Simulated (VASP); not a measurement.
# BP: convergence, G0W0 on PBE

BP, F-43m (no. 216), 2 atoms in the cell. PBE, GW; PAW potentials P_GW, B_GW (PBE set). VASP 6.6.1.

Wanted: quasiparticle gap at the zone centre within 0.05 eV; correction of the gap between the band edges on the mesh within 0.05 eV.

GW scheme: G0W0; Iterations: 1.

Correction of the gap between the band edges on the mesh: the quasiparticle gap less the starting one, each between the band edges on the mesh, wherever they lie.

POSCAR:
```
BP
1.0
    0.0000000000      2.2690000000      2.2690000000
    2.2690000000      0.0000000000      2.2690000000
    2.2690000000      2.2690000000      0.0000000000
P B
1 1
Direct
    0.7500000000      0.7500000000      0.7500000000
    0.0000000000      0.0000000000      0.0000000000
```

The series start from Grid for exchange (PRECFOCK): Normal; Response cutoff (eV): 100; Band count (at most all that the basis holds): filled + 1.5 x plane waves under ENCUTGW; Orbital cutoff (eV): 400; k mesh: 4 4 4; Frequency points: 96; Groups of k points: 1. Each series keeps the choices made before it, and each single choice may use up half of a tolerance. Times cover all steps of a run.

## Grid for exchange (PRECFOCK)

| Grid for exchange (PRECFOCK) | Quasiparticle gap at the zone centre (eV) | Correction of the gap between the band edges on the mesh (eV) | Time (s) |
|---|---|---|---|
| Normal | 4.185 | 0.518 | 12 |
| Fast | 4.185 | 0.518 | 9.3 |
| Low | 4.185 | 0.518 | 9.1 |

Chosen: Normal; no other choice that stays within half of the tolerance saves 30 % of the time.

## Response cutoff (eV)

| Response cutoff (eV) | Quasiparticle gap at the zone centre (eV) | Correction of the gap between the band edges on the mesh (eV) | Time (s) |
|---|---|---|---|
| 50 | 4.062 | 0.281 | 8.5 |
| 100 | 4.185 | 0.518 | 12 |
| 150 | 4.260 | 0.626 | 18 |
| 200 | 4.295 | 0.678 | 27 |
| 300 (reference) | 4.320 | 0.714 | 54 |

Chosen: 300; the next looser run is off by more than half of the tolerance, so convergence isn't shown beyond this value.

## Band count (at most all that the basis holds)

| Band count (at most all that the basis holds) | Quasiparticle gap at the zone centre (eV) | Correction of the gap between the band edges on the mesh (eV) | Time (s) |
|---|---|---|---|
| filled + 0.15 x plane waves under ENCUTGW | 4.265 | 0.593 | 17 |
| filled + 0.4 x plane waves under ENCUTGW | 4.301 | 0.674 | 24 |
| filled + 0.8 x plane waves under ENCUTGW | 4.318 | 0.710 | 34 |
| filled + 1.5 x plane waves under ENCUTGW | 4.320 | 0.714 | 54 |
| filled + 2.0 x plane waves under ENCUTGW (reference) | 4.319 | 0.714 | 53 |

Chosen: filled + 0.8 x plane waves under ENCUTGW, the loosest value from which every tighter one stays within half of the tolerance.

## Orbital cutoff (eV)

| Orbital cutoff (eV) | Quasiparticle gap at the zone centre (eV) | Correction of the gap between the band edges on the mesh (eV) | Time (s) |
|---|---|---|---|
| 350 | 4.317 | 0.709 | 34 |
| 400 | 4.318 | 0.710 | 34 |
| 550 (reference) | 4.317 | 0.710 | 64 |

Chosen: 350.

## k mesh

| k mesh | Quasiparticle gap at the zone centre (eV) | Correction of the gap between the band edges on the mesh (eV) | Time (s) |
|---|---|---|---|
| 2 2 2 | 4.157 | 0.543 | 8.6 |
| 4 4 4 | 4.317 | 0.709 | 34 |
| 6 6 6 (reference) | 4.345 | 0.730 | 173 |

Chosen: 6 6 6; the next looser run is off by more than half of the tolerance, so convergence isn't shown beyond this value.

## Frequency points

| Frequency points | Quasiparticle gap at the zone centre (eV) | Correction of the gap between the band edges on the mesh (eV) | Time (s) |
|---|---|---|---|
| 32 | 4.371 | 0.750 | 162 |
| 48 | 4.366 | 0.747 | 163 |
| 64 | 4.354 | 0.739 | 167 |
| 96 | 4.345 | 0.730 | 173 |
| 144 (reference) | 4.343 | 0.728 | 179 |

Chosen: 48.

## Groups of k points

| Groups of k points | Quasiparticle gap at the zone centre (eV) | Correction of the gap between the band edges on the mesh (eV) | Time (s) |
|---|---|---|---|
| 1 | 4.366 | 0.747 | 163 |
| 4 | 4.366 | 0.747 | 159 |

Chosen: 1.

Also changed on the way: bands in all (NBANDS): 224.

## All choices together

| Input | Quasiparticle gap at the zone centre (eV) | Correction of the gap between the band edges on the mesh (eV) | Time (s) |
|---|---|---|---|
| standard potentials, default cutoff and bands, no exact diagonalisation (naive) | 4.421 | 0.678 | 2.9 |
| chosen settings | 4.366 | 0.747 | 163 |
| reference settings throughout | 4.346 | 0.737 | 867 |

The chosen settings stay within the tolerance of the reference run, but the reference itself isn't shown to be converged in: Response cutoff (eV), k mesh.

## The input

INCAR.step1:
```
ALGO     = Normal         # electronic algorithm
EDIFF    = 1E-8           # SCF threshold, eV
ENCUT    = 350            # plane-wave cutoff, eV
GGA      = PE             # functional
ISMEAR   = 0              # smearing method
LASPH    = True           # aspherical terms in the spheres
LCHARG   = False          # write CHGCAR
LREAL    = False          # projectors in reciprocal space
LWAVE    = True           # write WAVECAR
NELM     = 150            # most SCF steps
PREC     = Accurate       # precision mode
SIGMA    = 0.05           # smearing width, eV
```

INCAR.step2, as INCAR.step1 but for:
```
- ALGO = Normal
- NELM = 150
+ ALGO = Exact
+ ISTART = 1
+ LOPTICS = True
+ NBANDS = 224
+ NELM = 1
```

INCAR.step3, as INCAR.step2 but for:
```
- ALGO = Exact
- EDIFF = 1E-8
- LOPTICS = True
- LWAVE = True
- NELM = 1
+ ALGO = EVGW0
+ ENCUTGW = 300
+ LWAVE = False
+ NBANDSGW = 8
+ NELMGW = 1
+ NOMEGA = 48
+ OMEGAMAX = 20
+ PRECFOCK = Normal
```

KPOINTS:
```
Automatic mesh
0
Gamma
  6 6 6
  0 0 0
```

Commands (each step's output is kept before the next begins):
```
cat potpaw_PBE.64/P_GW/POTCAR potpaw_PBE.64/B_GW/POTCAR > POTCAR
cp INCAR.step1 INCAR
mpirun -np 4 vasp_std > vasp.out
cp INCAR.step2 INCAR
mpirun -np 4 vasp_std > vasp.out
cp INCAR.step3 INCAR
mpirun -np 4 vasp_std > vasp.out
```

The chosen input took VASP 6.6.1 163 s on 4 cores (Intel Xeon Platinum 8259CL @ 2.50GHz (Skylake/Cascade Lake)), a shared host.

## An input that fails: NOMEGA = 3

It runs to its end, but against the unchanged starting input it is off by 0.370 eV in the quasiparticle gap at the zone centre, 0.189 eV in the correction of the gap between the band edges on the mesh.

Frequency points: 96 becomes 3.

Changes against the starting input:
```
(step 3)
- NOMEGA = 96
+ NOMEGA = 3
```
